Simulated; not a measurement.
Structure relaxation of Be2Cl

Theory: DFT PBE, scalar-relativistic, plane waves, PAW. Cutoff 420 eV, Γ-centred k mesh, Gaussian smearing, no spin polarisation in the final step.

Be2Cl was placed on the AlB2 structure type (P6/mmm, No. 191), with Cl in place of Al, Be in place of B, at a guessed volume.

```yaml
crystal:
  lattice:
    - [3.45317, 0.00000, 0.00000]
    - [-1.72658, 2.99053, 0.00000]
    - [0.00000, 0.00000, 3.72850]
  atoms:
    - { symbol: Be, position: [0.33333, 0.66667, 0.50000] }
    - { symbol: Be, position: [0.66667, 0.33333, 0.50000] }
    - { symbol: Cl, position: [0.00000, 0.00000, 0.00000] }
```

Cell and atoms relax at zero pressure; the relaxation can't lower the symmetry of the start. After a coarse first stage the cell is made exact in the group found at 0.06 Å.

Formation energies are uncorrected and refer to the elements' standard structures at the same level (Cl₂ as a molecule).

Question: What does it relax into?

Answer: It keeps P6/mmm (No. 191). The result has the AlB2 structure. Conventional cell: a = 3.760 Å, c = 4.151 Å. Be has 3 Be at 2.17 Å; Cl has 12 Be at 3.00 Å.

```
Be Cl
1.0
     3.75958    0.00000    0.00000
    -1.87979    3.25589    0.00000
     0.00000    0.00000    4.15063
Be Cl
2 1
Direct
  0.33333 0.66667 0.50000
  0.66667 0.33333 0.50000
  0.00000 0.00000 0.00000
```

Question: What are its volume, energy, density and gap?

Answer: The volume per atom is 16.9 Å³. The density is 1.7 g/cm³. The energy over the elements is 0.91 eV/atom and the gap on the 12×12×12 mesh is 0 eV (a metal).

The final run used a 12×12×12 mesh on its 3-atom cell and 0.10 eV smearing. The k mesh leaves about 4 meV/atom of noise in metals. Weakly bound directions are ill-defined at this level, which has no dispersion term. A later test with randomly moved atoms lowered the energy by 964 meV/atom on a coarse mesh, so it isn't stable against such moves and is likely a saddle point held by symmetry. The steps took roughly 24 core-seconds in all.

Cost: 6 runs of about 7.7 core-minutes in all, on Arm Neoverse V2 (shared hosts).